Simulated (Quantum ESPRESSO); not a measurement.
# CdS (Hawleyite): zone-centre phonons

Which modes does CdS (Hawleyite) have at the zone centre?

Calculated with Quantum ESPRESSO 7.5; DFT LDA, scalar-relativistic, plane waves, JTH PAW pseudopotentials.

**1. Set-up**

It takes space group F-43m (No. 216, cubic). The conventional cell has a = 5.833 Å, b = 5.833 Å, c = 5.833 Å, α = 90.00°, β = 90.00°, γ = 90.00°. Cd has 4 S at 2.53 Å nearest. Nearest to S lie 4 Cd at 2.53 Å. Farther neighbours and most contacts between anions are not listed.

**2. A first look**

Before anything dear is run, a loose run with smearing shows whether this is a metal and how far the cell is from rest.

probe.in

```
&CONTROL
  calculation = 'scf'
  prefix      = 'x'
  outdir      = './tmp'
  pseudo_dir  = './pseudo'
  tprnfor     = .true.
  tstress     = .true.
  verbosity   = 'high'
/
&SYSTEM
  ibrav       = 0
  nat         = 2
  ntyp        = 2
  ecutwfc     = 50.0
  ecutrho     = 400.0
  occupations = 'smearing'
  smearing    = 'gaussian'
  degauss     = 0.01
/
&ELECTRONS
  conv_thr         = 1.0d-07
  mixing_beta      = 0.7
  electron_maxstep = 100
/
ATOMIC_SPECIES
 Cd    112.4140  Cd.upf
 S      32.0600  S.upf
CELL_PARAMETERS angstrom
    -2.916500000    0.000000000    2.916500000
     0.000000000    2.916500000    2.916500000
    -2.916500000    2.916500000    0.000000000
ATOMIC_POSITIONS crystal
 Cd     0.000000000   0.000000000   0.000000000
 S      0.250000000   0.250000000   0.250000000
K_POINTS automatic
 6 6 6 0 0 0
```

Launch:

```console
$ OMP_NUM_THREADS=1 mpirun -n 4 pw.x -nk 4 -in probe.in > probe.out
```

Output:

```text
[banners, grids, parts of the stress and lines that vanish by symmetry left out]
Program PWSCF v.7.5
     file Cd.upf: wavefunction(s)  0S 5P 0P 4D 0D renormalized
     file S.upf: wavefunction(s)  3S 0S 3P 0P renormalized
[...]
kinetic-energy cutoff     =      50.0000  Ry
     charge density cutoff     =     400.0000  Ry
     scf convergence threshold =      1.0E-07
[...]
Exchange-correlation= SLA PW NOGX NOGC
                           (   1   4   0   0   0   0   0)
[...]
24 Sym. Ops. (no inversion) found
[...]
(     0          1          0      )
                  (     0          0          1      )
[...]
(  0.0000000  1.0000000  0.0000000 )
                  ( -0.0000000 -0.0000000  1.0000000 )
[...]
(     1          0         -1      )
                  (     0          0         -1      )
[...]
(  0.0000000  1.0000000  0.0000000 )
[...]
(    -1          0          1      )
                  (    -1          0          0      )
[...]
( -0.0000000 -0.0000000  1.0000000 )
                  (  0.0000000 -1.0000000 -0.0000000 )
[...]
number of k points=    16  Gaussian smearing, width (Ry)=  0.0100
[...]
End of self-consistent calculation
[...]
the Fermi energy is     6.1079 ev
!    total energy              =    -435.65662564 Ry
[...]
convergence has been achieved in   7 iterations
[...]
atom    1 type  1   force =     0.00000000    0.00000000   -0.00000000
     atom    2 type  2   force =     0.00000000   -0.00000000   -0.00000000
[...]
Total force =     0.000000     Total SCF correction =     0.000000
[...]
total   stress  (Ry/bohr**3)                   (kbar)     P=      -26.09
[...]
XML data file, charge density, pseudopotentials, collected wavefunctions

   JOB DONE.
```

Wall time 4.8 s (4 MPI ranks of Intel Xeon Platinum 8488C (Sapphire Rapids), shared host).

Read from the output:

```
volume per atom   : 24.81 Å³
pressure          : -2.609 GPa
gap on the k-mesh : 0.8424 eV
```

A gap of 0.84 eV opens on this mesh, so the crystal is taken as an insulator; the start stands at -2.6 GPa.

**3. Relaxation**

The relaxation runs at a cutoff a fifth above that of the response, since stress converges more slowly with the basis than frequencies do. Forces and stress are brought to rest with tight thresholds.

relax.in

```
&CONTROL
  calculation   = 'vc-relax'
  prefix        = 'x'
  outdir        = './tmp'
  pseudo_dir    = './pseudo'
  tprnfor       = .true.
  tstress       = .true.
  forc_conv_thr = 2.0d-05
  etot_conv_thr = 1.0d-07
  nstep         = 40
/
&SYSTEM
  ibrav       = 0
  nat         = 2
  ntyp        = 2
  ecutwfc     = 60
  ecutrho     = 480.0
  occupations = 'fixed'
  nbnd        = 11
/
&ELECTRONS
  conv_thr         = 1.0d-11
  mixing_beta      = 0.7
  electron_maxstep = 100
/
&IONS
/
&CELL
  press_conv_thr = 0.2
/
ATOMIC_SPECIES
 Cd    112.4140  Cd.upf
 S      32.0600  S.upf
CELL_PARAMETERS angstrom
    -2.916500000    0.000000000    2.916500000
     0.000000000    2.916500000    2.916500000
    -2.916500000    2.916500000    0.000000000
ATOMIC_POSITIONS crystal
 Cd     0.000000000   0.000000000   0.000000000
 S      0.250000000   0.250000000   0.250000000
K_POINTS automatic
 8 8 8 0 0 0
```

Launch:

```console
$ OMP_NUM_THREADS=1 mpirun -n 4 pw.x -nk 4 -in relax.in > relax.out
```

Output:

```text
[banners, grids, parts of the stress and lines that vanish by symmetry left out]
[banner, memory and clock lines left out]
Program PWSCF v.7.5

[...]
kinetic-energy cutoff     =      60.0000  Ry
     charge density cutoff     =     480.0000  Ry
     scf convergence threshold =      1.0E-11
[...]
energy convergence thresh.=      1.0E-07
     force convergence thresh. =      2.0E-05
     press convergence thresh. =      2.0E-01
     Exchange-correlation= SLA PW NOGX NOGC
                           (   1   4   0   0   0   0   0)
[...]
24 Sym. Ops. (no inversion) found
[...]
number of k points=    29
[...]
c_bands:  2 eigenvalues not converged
     c_bands:  2 eigenvalues not converged
[...]
End of self-consistent calculation
[...]
highest occupied, lowest unoccupied level (ev):     5.6730    6.5170
!    total energy              =    -435.65795759 Ry
[...]
convergence has been achieved in  12 iterations
[...]
atom    1 type  1   force =    -0.00000000   -0.00000000   -0.00000000
     atom    2 type  2   force =    -0.00000000   -0.00000000    0.00000000
     Total force =     0.000000     Total SCF correction =     0.000000
[...]
total   stress  (Ry/bohr**3)                   (kbar)     P=      -24.98
[...]
number of bfgs steps    =   0
[...]
CELL_PARAMETERS (angstrom)
[...]
ATOMIC_POSITIONS (crystal)
Cd               0.0000000000       -0.0000000000        0.0000000000
S                0.2500000000        0.2500000000        0.2500000000
[...]
New effective cutoffs (rho, wfc):  483.68   60.50
[...]
End of self-consistent calculation
[...]
highest occupied, lowest unoccupied level (ev):     5.8439    6.7144
!    total energy              =    -435.65857042 Ry
[...]
convergence has been achieved in  17 iterations
[...]
atom    1 type  1   force =     0.00000000    0.00000000    0.00000000
     atom    2 type  2   force =     0.00000000    0.00000000    0.00000000
     Total force =     0.000000     Total SCF correction =     0.000000
[...]
total   stress  (Ry/bohr**3)                   (kbar)     P=      -17.40
[...]
number of bfgs steps    =   1
[...]
CELL_PARAMETERS (angstrom)
[...]
ATOMIC_POSITIONS (crystal)
Cd               0.0000000000       -0.0000000000        0.0000000000
S                0.2500000000        0.2500000000        0.2500000000
[...]
New effective cutoffs (rho, wfc):  489.93   61.28
[...]
End of self-consistent calculation
[...]
highest occupied, lowest unoccupied level (ev):     6.1068    7.0168
!    total energy              =    -435.65905677 Ry
[...]
convergence has been achieved in  18 iterations
[...]
atom    1 type  1   force =    -0.00000000    0.00000000    0.00000000
     atom    2 type  2   force =    -0.00000000    0.00000000    0.00000000
     Total force =     0.000000     Total SCF correction =     0.000000
[...]
total   stress  (Ry/bohr**3)                   (kbar)     P=       -5.09
[...]
number of bfgs steps    =   2
[...]
CELL_PARAMETERS (angstrom)
[...]
ATOMIC_POSITIONS (crystal)
[...]
New effective cutoffs (rho, wfc):  492.50   61.60
[...]
End of self-consistent calculation
[...]
highest occupied, lowest unoccupied level (ev):     6.2159    7.1417
!    total energy              =    -435.65909880 Ry
[...]
convergence has been achieved in  19 iterations
[...]
atom    1 type  1   force =     0.00000000    0.00000000   -0.00000000
     atom    2 type  2   force =     0.00000000    0.00000000    0.00000000
     Total force =     0.000000     Total SCF correction =     0.000000
[...]
total   stress  (Ry/bohr**3)                   (kbar)     P=        0.25
[...]
number of bfgs steps    =   3
[...]
CELL_PARAMETERS (angstrom)
[...]
ATOMIC_POSITIONS (crystal)
[...]
New effective cutoffs (rho, wfc):  492.38   61.59
[...]
End of self-consistent calculation
[...]
highest occupied, lowest unoccupied level (ev):     6.2108    7.1359
!    total energy              =    -435.65909890 Ry
[...]
convergence has been achieved in  16 iterations
[...]
atom    1 type  1   force =    -0.00000000    0.00000000    0.00000000
     atom    2 type  2   force =     0.00000000    0.00000000   -0.00000000
     Total force =     0.000000     Total SCF correction =     0.000000
[...]
total   stress  (Ry/bohr**3)                   (kbar)     P=       -0.00
[...]
bfgs converged in   5 scf cycles and   4 bfgs steps
[...]
End of BFGS Geometry Optimization
     Final enthalpy           =    -435.6590989007 Ry
     File ./tmp/x.bfgs deleted, as requested
[...]
CELL_PARAMETERS (angstrom)
[...]
ATOMIC_POSITIONS (crystal)
Cd               0.0000000000        0.0000000000       -0.0000000000
S                0.2500000000        0.2500000000        0.2500000000
[...]
Final scf calculation at the relaxed structure.
[...]
kinetic-energy cutoff     =      60.0000  Ry
     charge density cutoff     =     480.0000  Ry
     scf convergence threshold =      1.0E-13
[...]
press convergence thresh. =      2.0E-01
     Exchange-correlation= SLA PW NOGX NOGC
                           (   1   4   0   0   0   0   0)
[...]
24 Sym. Ops. (no inversion) found
[...]
number of k points=    29
[...]
c_bands:  1 eigenvalues not converged
     c_bands:  1 eigenvalues not converged
[...]
c_bands:  3 eigenvalues not converged
     c_bands:  2 eigenvalues not converged
[...]
End of self-consistent calculation
[...]
highest occupied, lowest unoccupied level (ev):     6.2108    7.1359
!    total energy              =    -435.65904008 Ry
[...]
convergence has been achieved in  13 iterations
[...]
atom    1 type  1   force =     0.00000000   -0.00000000   -0.00000000
     atom    2 type  2   force =     0.00000000    0.00000000   -0.00000000
     Total force =     0.000000     Total SCF correction =     0.000000
[...]
total   stress  (Ry/bohr**3)                   (kbar)     P=       -0.36
[...]
XML data file, charge density, pseudopotentials, collected wavefunctions
```

It took 58 s on 4 MPI ranks.

Step by step:

| step | energy less that of the first step (eV) | largest force (eV/Å) | pressure (GPa) | volume (Å³) |
| --- | --- | --- | --- | --- |
| 1 | 0.0000 | 0.0000 | -2.50 | 49.62 |
| 2 | -0.0083 | 0.0000 | -1.74 | 48.99 |
| 3 | -0.0150 | 0.0000 | -0.51 | 48.05 |
| 4 | -0.0155 | 0.0000 | 0.03 | 47.68 |
| 5 | -0.0155 | 0.0000 | 0.00 | 47.69 |
| 6 | -0.0147 | 0.0000 | -0.04 | 47.69 |

| conventional cell, symmetrised | before | after | change |
| --- | --- | --- | --- |
| a (Å) | 5.833 | 5.757 | -1.3 % |
| b (Å) | 5.833 | 5.757 | -1.3 % |
| c (Å) | 5.833 | 5.757 | -1.3 % |
| volume (Å³/atom) | 24.81 | 23.85 | -3.9 % |

The relaxed structure:

```
Cd S
1.0
    -2.87837    0.00000    2.87837
     0.00000    2.87837    2.87837
    -2.87837    2.87837    0.00000
Cd S
1 1
Direct
  0.00000 0.00000 0.00000
  0.25000 0.25000 0.25000
```

The last row of the table of steps is pw.x's closing run on a basis chosen anew for the final cell, so its energy can jump.

Read from the output:

| Quantity | Value |
| --- | --- |
| volume per atom | 23.85 Å³ |
| pressure | -0.036 GPa |
| gap on the k-mesh | 0.9251 eV |

The volume changes by -3.9 % from the cell with which this run began.

**4. Ground state**

Perturbation theory inherits every error of the wavefunctions, so the threshold is set near the limit of the arithmetic. With a gap, occupations are fixed, which also allows the response to an electric field.

scf.in

```
&CONTROL
  calculation = 'scf'
  prefix      = 'x'
  outdir      = './tmp'
  pseudo_dir  = './pseudo'
  tprnfor     = .true.
  tstress     = .true.
/
&SYSTEM
  ibrav       = 0
  nat         = 2
  ntyp        = 2
  ecutwfc     = 50.0
  ecutrho     = 400.0
  occupations = 'fixed'
  nbnd        = 11
/
&ELECTRONS
  conv_thr         = 1.0d-12
  mixing_beta      = 0.7
  electron_maxstep = 100
/
ATOMIC_SPECIES
 Cd    112.4140  Cd.upf
 S      32.0600  S.upf
CELL_PARAMETERS angstrom
    -2.878364952    0.000000000    2.878364952
     0.000000000    2.878364952    2.878364952
    -2.878364952    2.878364952    0.000000000
ATOMIC_POSITIONS crystal
 Cd     0.000000000   0.000000000   0.000000000
 S      0.250000000   0.250000000   0.250000000
K_POINTS automatic
 8 8 8 0 0 0
```

Launch:

```console
$ OMP_NUM_THREADS=1 mpirun -n 4 pw.x -nk 4 -in scf.in > scf.out
```

Output:

```text
[banners, grids, parts of the stress and lines that vanish by symmetry left out]
[banner, memory and clock lines left out]
Program PWSCF v.7.5

[...]
kinetic-energy cutoff     =      50.0000  Ry
     charge density cutoff     =     400.0000  Ry
     scf convergence threshold =      1.0E-12
[...]
Exchange-correlation= SLA PW NOGX NOGC
                           (   1   4   0   0   0   0   0)
[...]
24 Sym. Ops. (no inversion) found
[...]
number of k points=    29
[...]
c_bands:  2 eigenvalues not converged
[...]
c_bands:  2 eigenvalues not converged
[...]
End of self-consistent calculation
[...]
highest occupied, lowest unoccupied level (ev):     6.2107    7.1357
!    total energy              =    -435.65791863 Ry
[...]
convergence has been achieved in  11 iterations
[...]
atom    1 type  1   force =     0.00000000    0.00000000    0.00000000
     atom    2 type  2   force =    -0.00000000    0.00000000    0.00000000
     Total force =     0.000000     Total SCF correction =     0.000000
[...]
total   stress  (Ry/bohr**3)                   (kbar)     P=       -1.42
[...]
XML data file, charge density, pseudopotentials, collected wavefunctions
```

Elapsed: 8.7 s, on 4 MPI ranks.

This step gave:

| Property | Result |
| --- | --- |
| pressure | -0.142 GPa |
| gap on the k-mesh | 0.9250 eV |

The cell stands at -0.14 GPa, close enough for phonons.

(Part 1 of 4 ends here.)

[Host names and launcher messages were left out of these logs when they were recorded.]

[Logs are printed without paths, hosts, clocks, repeated set-up lines and the standing remarks that a program may print on its own settings, such as how far it seeks lower states.]

[Hosts, paths, dates, database ids (printed as entryN), source tags and the programs' standing remarks are cut or masked in the printed files.]
